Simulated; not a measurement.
# Polymorphs of Dy3TaF2

Computed with an electronic-structure code, DFT PBE, scalar-relativistic, plane waves, PAW, and for the lanthanide a 4f-in-core norm-conserving potential. Settings: cutoff 630 eV, Γ-centred meshes spaced at most about 0.3 Å⁻¹, and about 0.25 Å⁻¹ or finer for metals (2π included), Gaussian smearing. Spin is collinear in cells that carry moments; the others ran without spin or lost their moments.

Energies over the elements count from the elements' standard structures at the same level (F₂ as a molecule), with no fitted energy shifts.

Temperature and zero-point effects are left out. Only the structures computed here compete, so a lower one can exist. No dispersion correction is applied, so the spacing and binding between layers, chains or molecules are poorly described (P6/mmm at 44.5 Å³/atom), and this can change margins and order among such cells. Spin–orbit coupling, which can matter for Ta, is left out. A magnetic state wasn't ruled out in cells without spin, among them P6/mmm at 19.3 Å³/atom, P6/mmm at 44.5 Å³/atom. The magnetic state reached may not be the lowest.

Invented guesses were relaxed alike, and ends that match in structure, energy and magnetic state were merged. ΔE counts from the first row. Coordination counts F atoms around Dy and Ta (those within 1.25 times the shortest such distance or 1.15 times the sum of covalent radii, 1.27 where that leaves under three; a plus sign parts nearer from farther groups; the shortest distance is added where it exceeds 1.18 times the sum of covalent radii; a slash parts the counts of unlike sites). The ends were matched against large subsets of the Crystallography Open Database and the Materials Project, so a missing match doesn't prove that a structure is unreported.

```tsv
#	reached from	type and space group	atoms	Å³/atom	coordination	ΔE (meV/atom)	gap on mesh (eV)	moments	in databases
1	CeAl2Pt3 type (P6/mmm)	P6/mmm (No. 191)	6	19.3	Dy 4, Ta 6+12 from 3.9 Å	0	0.00	none	no match
2	random cell	P6/mmm (No. 191)	6	44.5	Dy 4 from 3.8 Å, Ta 2	712	0.00	none	no match
3	Ce2Si3Ni type (P-6m2)	P-6m2 (No. 187)	6	23.9	Dy 6 from 3.3 Å/6 from 3.5 Å, Ta 6 from 3.5 Å	1256	0.00	parallel, 1.5 μB, with smaller opposite ones on Dy	no match
```

The lowest: Space group P6/mmm (No. 191), hexagonal, a = 6.776 Å, c = 2.916 Å. Dy is surrounded by 4 F at 2.44 Å, 2 Dy at 2.92 Å, 4 Dy at 3.39 Å and 4 Ta at 3.69 Å; Ta has 2 Ta at 2.92 Å and 12 Dy at 3.69 Å; F has 6 Dy at 2.44 Å and 2 F at 2.92 Å. Its energy over the elements is −0.99 eV/atom. Whether it is stable depends on the other phases of the system, which aren't compared here. An observed structure of this formula, if there is one, may be missing.

```cif
data_structure
_symmetry_space_group_name_H-M 'P 1'
_symmetry_Int_Tables_number 1
_cell_length_a 6.7757
_cell_length_b 6.7757
_cell_length_c 2.9158
_cell_angle_alpha 90.000
_cell_angle_beta 90.000
_cell_angle_gamma 120.000
_cell_volume 115.93
loop_
_atom_site_label
_atom_site_type_symbol
_atom_site_fract_x
_atom_site_fract_y
_atom_site_fract_z
_atom_site_occupancy
Dy1 Dy 0.50000 0.00000 0.50000 1
Dy2 Dy 0.50000 0.50000 0.50000 1
Dy3 Dy 0.00000 0.50000 0.50000 1
Ta1 Ta 0.00000 0.00000 0.00000 1
F1 F 0.33333 0.66667 0.00000 1
F2 F 0.66667 0.33333 0.00000 1
```

The second: Space group P6/mmm (No. 191), hexagonal, a = 6.648 Å, c = 6.982 Å. Dy is surrounded by 4 Dy at 3.32 Å, 2 Ta at 3.32 Å and 4 F at 3.83 Å; Ta has 2 F at 1.90 Å and 6 Dy at 3.32 Å; F is surrounded by 1 Ta at 1.90 Å, 1 F at 3.17 Å, 1 F at 3.81 Å and 6 Dy at 3.83 Å. Counting F atoms around Dy and Ta, the first has Dy 4, Ta 6+12 from 3.9 Å and the second has Dy 4 from 3.8 Å, Ta 2. Cells relaxed within their symmetry can be saddle points. Some candidate types were left out of the draw beforehand, so a known form may be missing.

The lanthanide is trivalent by construction, without f bands, f moments or other valences. The reference runs of the other elements, and any phases without the lanthanide, used 420 eV, which shifts energies against them by under 10 meV/atom. The lanthanide's reference is the lowest of its hcp, dhcp and fcc cells.
